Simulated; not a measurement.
A relaxed cell of DySb₂S₃ is given with its symmetry left out. The cell was found from a structure generator's guess, not taken from experiment.

The calculation used DFT PBE, scalar-relativistic, plane waves, PAW, and for the lanthanide a 4f-in-core norm-conserving potential. Cutoff 630 eV, Γ-centred mesh, Gaussian smearing, no spin polarisation.

```cif
data_structure
_symmetry_space_group_name_H-M 'P 1'
_symmetry_Int_Tables_number 1
_cell_length_a 5.3726
_cell_length_b 5.3726
_cell_length_c 5.3726
_cell_angle_alpha 73.121
_cell_angle_beta 73.121
_cell_angle_gamma 73.121
_cell_volume 138.36
loop_
_atom_site_label
_atom_site_type_symbol
_atom_site_fract_x
_atom_site_fract_y
_atom_site_fract_z
_atom_site_occupancy
Dy1 Dy 0.50000 0.50000 0.50000 1
Sb1 Sb 0.82642 0.82642 0.82642 1
Sb2 Sb 0.17358 0.17358 0.17358 1
S1 S 0.35669 0.64331 0.00000 1
S2 S 0.00000 0.35669 0.64331 1
S3 S 0.64331 0.00000 0.35669 1
```

Formation energies are uncorrected and refer to the elements' standard structures at the same level.

Q: Find its symmetry and describe it.

A: R32 (No. 155), with Dy and Sb ordered on tungsten carbide sites. Conventional cell: a = 6.401 Å, c = 11.700 Å. Dy has 6 S at 2.84 Å and 8 Sb at 3.70–3.82 Å; around Sb lie 3 S at 2.78 Å and 3 S at 3.06 Å; S has 2 Sb at 2.78 Å, 2 Dy at 2.84 Å and 2 Sb at 3.06 Å.

Q: How far does it lie from the elements in energy?

A: −0.61 eV/atom.

Q: Is it a metal?

A: Yes, bands cross the Fermi level on the 6×6×6 mesh.

The last run used a 6×6×6 mesh for its 6-atom cell and Gaussian smearing of 0.10 eV. Spin–orbit coupling, which can matter for Sb, is left out. An odd number of valence electrons (the lanthanide is held trivalent, its 4f shell in the core) allows no gap without spin; another valence of the lanthanide, a larger cell or a magnetic state could open one. The reference form of S is held partly by dispersion forces, which this level lacks. Symmetry constrained the relaxation, so the result can be a saddle point. Another cell of the same search, in Cmmm, lies 66 meV/atom lower, so this cell isn't the stable form at this level.

The lanthanide is trivalent by construction, without f bands, f moments or other valences. The reference runs of the other elements, and any phases without the lanthanide, used 420 eV, which shifts energies against them by under 10 meV/atom. The lanthanide's reference is the lowest of its hcp, dhcp and fcc cells.

Cost: 3 of the runs behind this (PBE cell relaxation; inputs of 6 atoms) took 1.7 to 9.1 min of wall time each, on one thread of Arm Neoverse V2. Launch command: `dft run input.yaml --threads 1 --pin off --max-ram 2816MiB --backend cpu --events-out ev --progress --plain --runs-dir out`. The hosts were shared, so the times are rough. The program was a development build.
